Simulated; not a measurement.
# BaTe (rocksalt): a single-point run

Aim: a sound single-point run of BaTe (rocksalt). The structure is shown as the input types it.

Method: Kohn-Sham DFT, with the functional, basis and potentials that each input names (as first typed).

### 1 Starting point

Symmetry: Fm-3m, No. 225, cubic system. Conventional cell: a = 6.820 Å, b = 6.820 Å, c = 6.820 Å, α = 90.00°, β = 90.00°, γ = 90.00°. Around Ba (site symmetry m-3m) lie 6 Te at 3.41 Å. Te (site symmetry m-3m) is surrounded by 6 Ba at 3.41 Å.

Structure file:

```xyz
2
Lattice="0.0000 3.4100 3.4100 3.4100 0.0000 3.4100 3.4100 3.4100 0.0000" Properties=species:S:1:pos:R:3 pbc="T T T"
Ba    3.4100    3.4100    3.4100
Te    0.0000    0.0000    0.0000
```

### 2 The run

The input, input.yaml:

```yaml
crystal:
  lattice:
    - [0.0, 3.409999398, 3.409999398]
    - [3.409999398, 0.0, 3.409999398]
    - [3.409999398, 3.409999398, 0.0]
  atoms:
    - { symbol: Ba, position: [0.5, 0.5, 0.5] }
    - { symbol: Te, position: [0.0, 0.0, 0.0] }
basis:
  ecutwfc: 420
  ecutrho_ratio: 4
kpoints:
  mp_grid: { grid: [6, 6, 6] }
hamiltonian:
  xc: pbe
  hubbard: { sites: [{ species: Ba, l: p, u_eff: 20.0 }] }
scf:
  occupations: { method: gaussian, width: 0.05 }
  max_iter: 100
output:
  forces: true
  stress: true
```

On the command line:

```console
$ dft run input.yaml --threads 4 --pin off --max-ram 8192MiB --backend cpu --events-out ev --progress --plain --runs-dir out
```

**Question.** How will this run end, and is anything wrong with its input?

The run converged and reported no error. Convergence says nothing about whether the input makes sense.

In the input, hamiltonian.hubbard.sites is [{species: Ba, l: p, u_eff: 20.0}]. A U of this value distorts the shell's occupations and the levels near the Fermi energy.

The test: delete hamiltonian.hubbard.sites.

Time and hardware: of two timed runs behind this (inputs of 2 atoms), the shorter needed 0.71 s of wall time and the longer 1.3 s, on 4 threads of Arm Neoverse V1. Of these: PBE single point, 0.71 s. The hosts were shared, and the program was a development build.
